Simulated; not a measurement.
## A trial form of Zn4SeO3

Method: DFT PBE, scalar-relativistic, plane waves, PAW. Cutoff 420 eV, Gaussian smearing, Γ-centred meshes. Cell and atoms relax first on a coarse mesh, the cell is then made exact in the group found at 0.06 to 0.08 Å, and last on a converged mesh; the steps can't lower the symmetry of their start. No spin polarisation.

The guess for Zn4SeO3 was made by a generator: species swapped into a database cell of Ga4BiAs3 (P-43m, No. 215), with Zn on the Ga sites, Se on the Bi sites and O on the As sites. Lengths were set from tabulated atomic sizes, so they are only a guess.

```
CELL_PARAMETERS angstrom
5.13262 0.00000 0.00000
0.00000 5.13262 0.00000
0.00000 0.00000 5.13262
ATOMIC_POSITIONS crystal
Zn 0.26072 0.26072 0.26072
Zn 0.26072 0.73928 0.73928
Zn 0.73928 0.26072 0.73928
Zn 0.73928 0.73928 0.26072
Se 0.00000 0.00000 0.00000
O 0.50000 0.50000 0.00000
O 0.50000 0.00000 0.50000
O 0.00000 0.50000 0.50000
```

Energies over the elements count from the elements' standard structures at the same level (O₂ as a molecule), with no fitted energy shifts.

**Question.** What does it relax into?

**Answer.** The symmetry stays P-43m (No. 215). The volume per atom shrinks by 13.4 %, from 16.9 to 14.6 Å³. The shortest distance goes from 2.19 Å (Zn–O) to 2.05 Å (Zn–O). Conventional cell: a = 4.892 Å. Zn has 3 O at 2.05 Å and 1 Se at 2.35 Å; Se has 4 Zn at 2.35 Å; around O lie 4 Zn at 2.05 Å.

```
Zn Se O
1.0
     4.89227    0.00000    0.00000
     0.00000    4.89227    0.00000
     0.00000    0.00000    4.89227
Zn Se O
4 1 3
Direct
  0.27737 0.27737 0.27737
  0.27737 0.72263 0.72263
  0.72263 0.27737 0.72263
  0.72263 0.72263 0.27737
  0.00000 0.00000 0.00000
  0.50000 0.50000 0.00000
  0.50000 0.00000 0.50000
  0.00000 0.50000 0.50000
```

**Question.** Give its energy and gap.

**Answer.** The energy over the elements is −1.11 eV/atom and the gap on the 6×6×6 mesh of the 8-atom cell is 0 eV (the bands meet within 0.015 eV).

The last run used Gaussian smearing of 0.10 eV. The zero gap may come from the functional, which often closes small gaps. The reference form of Se is held partly by dispersion forces, which this level lacks. A later test with randomly moved atoms came back to the same energy, though modes that don't fit the test's cell weren't probed. Another cell of the same search, in P6_3mc, lies 50 meV/atom lower, so this cell isn't the stable form at this level.

Wall-clock times, where recorded: PBE single point (2 runs, 8 atoms), 33 to 39 s each; PBE cell relaxation (3 runs, 8 to 16 atoms), 27 s to 3.8 min each. They ran on one thread of Intel Xeon at 2.5 GHz (Skylake/Cascade Lake). Launch command: `dft run input.yaml --threads 1 --pin off --max-ram 2560MiB --backend cpu --events-out ev --progress --plain --runs-dir out`. Each time covers all that its run computed. The hosts were shared, so the times are rough. The program was a development build.
